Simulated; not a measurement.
MgCl₂ built on the fluorite prototype, relaxed with r2SCAN. It is cubic, Fm-3m (No. 225); conventional cell a = 6.333 Å, 21.16 Å³ an atom. Mg has 8 Cl at 2.74 Å; Cl has 4 Mg at 2.74 Å.

The axes x, y and z are those of this cell:
```xyz
3
Lattice="0.0000 3.1664 3.1664 3.1664 0.0000 3.1664 3.1664 3.1664 0.0000" Properties=species:S:1:pos:R:3 pbc="T T T"
Mg    0.0000    0.0000    0.0000
Cl    1.5832    1.5832    1.5832
Cl    4.7496    4.7496    4.7496
```

Unstrained: With PBE the valence top lies at X and the conduction bottom at Γ, 3.326 eV higher; the smallest vertical gap, at X, is 3.826 eV. The r2SCAN gap is indirect, 4.161 eV (X to Γ), below the direct gap of 4.423 eV at X. HSE06 gives an indirect gap of 4.594 eV, from X to Γ; the least direct gap is 5.051 eV at X. Meshes: PBE 8×8×8, r2SCAN 8×8×8, HSE06 6×6×6. Strains are changes of length per length. After each strain the atoms were relaxed again with r2SCAN within the symmetry that the strain leaves, so tilts or polar shifts that break it weren't tested; points keep the names that they have in the unstrained zone. Simulation only: spin-unpolarised, and no claim that this is the phase found in nature.

Task: Estimate what uniaxial +2.22 % along x, other directions held does to the gap.

Result: PBE: the gap goes from 3.326 to 3.156 eV (-0.170 eV). r2SCAN: the gap goes from 4.161 to 3.984 eV (-0.177 eV). The r2SCAN energy rises by 4.6 meV an atom.

The meshes of the hybrids are coarse, so their gaps aren't converged to the digits shown.

Wall-clock times with 3 atoms in the input: PBE single point (2 runs), 6.3 to 11 s each on 2 to 4 threads; r2SCAN single point (2 runs), 13 to 19 s each on 2 to 4 threads; HSE06 single point, 4.5 min on 2 threads. The processor wasn't recorded. Launch command of the longest: `dft run input.yaml --threads 2 --pin off --max-ram 2211MiB --backend cpu --events-out ev --progress --plain --runs-dir out`. Each time covers all that its run computed. The program was a development build.
